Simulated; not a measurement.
# ThSb2: relax at fixed volume, PBE (computed with an electronic-structure code, plane waves, PAW)

```cif
data_structure
_symmetry_space_group_name_H-M 'P4/nmm:1'
_symmetry_Int_Tables_number 129
_cell_length_a 4.6195
_cell_length_b 4.6195
_cell_length_c 8.1443
_cell_angle_alpha 90.000
_cell_angle_beta 90.000
_cell_angle_gamma 90.000
_cell_volume 173.80
loop_
_atom_site_label
_atom_site_type_symbol
_atom_site_symmetry_multiplicity
_atom_site_Wyckoff_symbol
_atom_site_fract_x
_atom_site_fract_y
_atom_site_fract_z
_atom_site_occupancy
Th1 Th 2 c 0.50000 0.00000 0.20580 1
Sb1 Sb 2 c 0.50000 0.00000 0.64970 1
Sb2 Sb 2 a 0.00000 0.00000 0.00000 1
```

Launched as:

```bash
dft run input.yaml --threads 8 --pin off --max-ram 12288MiB --backend cpu --events-out ev --progress --plain --runs-dir out
```

Input file:

```yaml
crystal:
  lattice:
    - [4.6194994819, 0.0, 0.0]
    - [0.0, 4.6194994819, 0.0]
    - [0.0, 0.0, 8.1442562643]
  atoms:
    - { symbol: Th, position: [0.5, 0.0, 0.2058] }
    - { symbol: Th, position: [0.0, 0.5, 0.7942] }
    - { symbol: Sb, position: [0.5, 0.0, 0.6497] }
    - { symbol: Sb, position: [0.0, 0.5, 0.3503] }
    - { symbol: Sb, position: [0.0, 0.0, 0.0] }
    - { symbol: Sb, position: [0.5, 0.5, 0.0] }
basis:
  ecutwfc: 420
  ecutrho_ratio: 4
kpoints:
  mp_grid: { grid: [6, 6, 4] }
hamiltonian:
  xc: pbe
scf:
  occupations: { method: gaussian, width: 0.05 }
output:
  forces: true
  stress: true
  eigenvalues: true
relax:
  f_tol: 0.015
  max_steps: 40
  cell: { stress_tol: 0.15, fix: [volume] }
```

Output (shortened):

```
Engine: dft, aarch64-unknown-linux-gnu
Crystal: 6 atoms, lattice volume = 173.797 Å³
Basis set: ecut = 420 eV, 3411 PW (Γ), exchange–correlation on 64×64×120 points (8 copies of the dense FFT grid, shifted against one another)
Bands: 51, of which v1, the nominal top of the filled ones, is band 42 counted from 1 (41 counted from 0)
Symmetry: 16 space group operations
Space group: P4/nmm (ITA 129), of the structure as read, at distance tolerance 5.6e-5 Å
k-points: 30 of 144
Initial wavefunctions: pseudopotential atomic-orbital guess
Functional: x = pbe(κ = 0.804, μ = 0.2195149727645171), c = pbe(β = 0.06672455060314922)
SCF iter   1: F=—  HF=-52404.974352 eV  |F-HF|=—  |Δ(HF+E_count)|=         —  Δρ=7.33e-3  dr2=3.97e-2  ethr=1.77e-3  ⟨swp⟩=7.0  Hψ=6244  notcnv=0  defer=5
[…]
Entropy (-TS):   -0.005202 eV (-0.867 meV/atom)
Fermi energy:    12.616887 eV
--- Forces (eV/Å), atoms counted from 1 ---
  atom   1  Th    -0.00000000    -0.00000000    -0.00409585
  atom   2  Th     0.00000000     0.00000000     0.00409585
  atom   3  Sb     0.00000000     0.00000000     0.00062389
  atom   4  Sb    -0.00000000     0.00000000    -0.00062389
  atom   5  Sb     0.00000000     0.00000000    -0.00000000
  atom   6  Sb    -0.00000000    -0.00000000     0.00000000
--- Stress (GPa, compression-positive) ---
        2.215376       0.000000      -0.000000
        0.000000       2.215376       0.000000
       -0.000000       0.000000       2.350895
  P = ⅓ Tr σ = 2.2605 GPa (22.605 kbar)
--- Relaxed structure (8 steps of the walk, 8 accepted, 1 SCFs on fresh bases) ---
  F+E_penalty+E_count = -52409.87034487 eV   max|allowed force component| = 4.096e-3 eV/Å   (the final SCF, on the basis selected at the relaxed cell)
  cell:  # Å, volume = 173.7966 Å³
    - [4.389374399247928, -2.869640467644839e-33, -4.1450318517529993e-33]
    - [-2.869640467644839e-33, 4.389374399247928, 3.029064938069552e-33]
    - [-7.307761751382996e-33, 5.3402930757983075e-33, 9.02061242188915]
  atoms:
    - { symbol: Th, position: [0.5, -1.0379399563742279e-34, 0.2774785325124993] }
    - { symbol: Th, position: [-1.4596291142169629e-33, 0.5, 0.7225214674875007] }
    - { symbol: Sb, position: [0.5, 6.297125258337352e-35, 0.6366286475979979] }
    - { symbol: Sb, position: [1.3910121718169538e-33, 0.5, 0.3633713524020024] }
    - { symbol: Sb, position: [-5.18969973023897e-34, 4.212559655577411e-35, 3.549993639036394e-20] }
    - { symbol: Sb, position: [0.5, 0.5, 3.54999363903625e-20] }
```

In short: gap on the mesh zero (metallic on this mesh); pressure 2.3 GPa; final cell a = 4.389 Å, b = 4.389 Å, c = 9.021 Å, α = 90.00°, β = 90.00°, γ = 90.00°.

Time: 26 s on 8 threads of Arm Neoverse V2, on a shared host, peak memory 0.85 GiB.

Caveats: spin–orbit coupling is left out; the cell was built from a structure type's sites at the measured volume.
